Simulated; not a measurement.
Computed with DFT PBE, scalar-relativistic, plane waves, PAW. Settings: cutoff 420 eV, Γ-centred meshes spaced at most about 0.3 Å⁻¹, and about 0.25 Å⁻¹ or finer for metals (2π included), Gaussian smearing. Spin is collinear in cells that carry moments; the others ran without spin or lost their moments.

Each guess is relaxed in cell and atoms at zero pressure, on a coarse mesh first where it starts far from rest and then on a converged one. The steps can't lower the symmetry of the start, but it can rise. Energies are static (0 K, no zero-point motion).

Two unrelaxed guesses for ScTeI₄:

A.

Space group Cmmm (No. 65). a = 9.308 Å, b = 9.720 Å, c = 4.641 Å, α = 90.00°, β = 90.00°, γ = 90.00°
```csv
atom,site,symmetry,x,y,z
Sc,2c,mmm,0.5000,0.0000,0.5000
Te,2a,mmm,0.0000,0.0000,0.0000
I,4i,m2m,0.5000,0.8036,0.0000
I,4h,2mm,0.2089,0.0000,0.5000
```

B.

Space group P-6m2 (No. 187). a = 6.651 Å, b = 6.651 Å, c = 6.337 Å, α = 90.00°, β = 90.00°, γ = 120.00°
| atom | site | symmetry | x | y | z |
| --- | --- | --- | --- | --- | --- |
| Sc | 1a | -6m2 | 0.0000 | 0.0000 | 0.0000 |
| Te | 1b | -6m2 | 0.0000 | 0.0000 | 0.5000 |
| I | 1d | -6m2 | 0.3333 | 0.6667 | 0.5000 |
| I | 3j | mm2 | 0.1861 | 0.8139 | 0.0000 |

**Question.** Where do they end, and which end is lower?

**Answer.** A ends lower, by 155 meV/atom. A: Cmmm at 35.0 Å³/atom → Cmmm at 44.4 Å³/atom; B: P-6m2 at 40.5 Å³/atom → P-6m2 at 63.4 Å³/atom. The shortest distance is 2.75 Å (Sc–I) in the end of A and 2.75 Å (Sc–I) in the end of B. End of A. Conventional cell: a = 9.768 Å, b = 11.820 Å, c = 4.615 Å. Around Sc lie 2 I at 2.75 Å and 4 I at 3.02 Å; Te is surrounded by 2 I at 2.93 Å; I on a site of symmetry 2mm has 1 Te at 2.93 Å and 2 Sc at 3.02 Å; 1 more site not described. End of B. Conventional cell: a = 8.861 Å, c = 5.598 Å. Around Sc lie 3 I at 2.75 Å and 2 Te at 2.80 Å; Te has 2 Sc at 2.80 Å; I on a site of symmetry -6m2 has 6 I at 3.66 Å; 1 more site not described.

Ends held by symmetry can be saddle points. No dispersion correction is applied, so the spacing and binding between layers, chains or molecules are poorly described (Cmmm, P-6m2), and this can change margins and order among such cells. Spin–orbit coupling, which can matter for I and Te, is left out. In Cmmm an odd number of electrons in the primitive cell allows no gap without spin; a larger cell or a magnetic state could open one. A magnetic state wasn't ruled out in cells without spin, among them Cmmm. Another magnetic order may lie lower.
